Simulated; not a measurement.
Computed with an electronic-structure code (plane waves, PAW, 420 eV cutoff): PBEsol, scalar-relativistic, collinear spin, 12×12×6 k-mesh, Gaussian smearing of 0.05 eV; PAW files: the program's generated set soft_2.

The calculation on XS, where X is one element, gave:

* Space group: P6_3/mmc (No. 194)
* Conventional cell: a = 3.205 Å, b = 3.205 Å, c = 6.413 Å, α = 90.00°, β = 90.00°, γ = 120.00°
* Volume: 14.26 Å³/atom
* Band gap: zero (metallic)
* Density of states at the Fermi level: 0.76 states/(eV·atom)
* Magnetic state: non-magnetic (the starting moments died out)
* Site spin moments: none
* Formation energy from the elements (0 K, uncorrected): -1.60 eV/atom
* Bulk modulus (Birch–Murnaghan): 152 GPa
* Pressure derivative B0′: 4.4

Sites: X on 2a, S on 2c.

Q: Which element is X?
A. V
B. Sc
C. Ca
D. Ti

A: D. X is Ti, so the compound is TiS.

The start was a prototype's sites filled with these elements; the Crystallography Open Database holds the compound in this structure.

The starting moments died out; a magnetic state reached from other starts isn't excluded. Compounds of this kind are often insulators, so the metal found may come from the functional, which lacks a U or exact exchange, or from the structure. No antiparallel order was tried, and in such compounds it can hold moments and open a gap where a parallel start collapses. The relaxed cell is 6 % smaller in volume than the cell of this structure in the Crystallography Open Database (15.18 Å³/atom, 1963).

Cost: 5 of the runs behind this (inputs of 4 atoms) took 18 to 22 s of wall time each (median 22 s), on 4 threads (processor not recorded). The program was a development build.
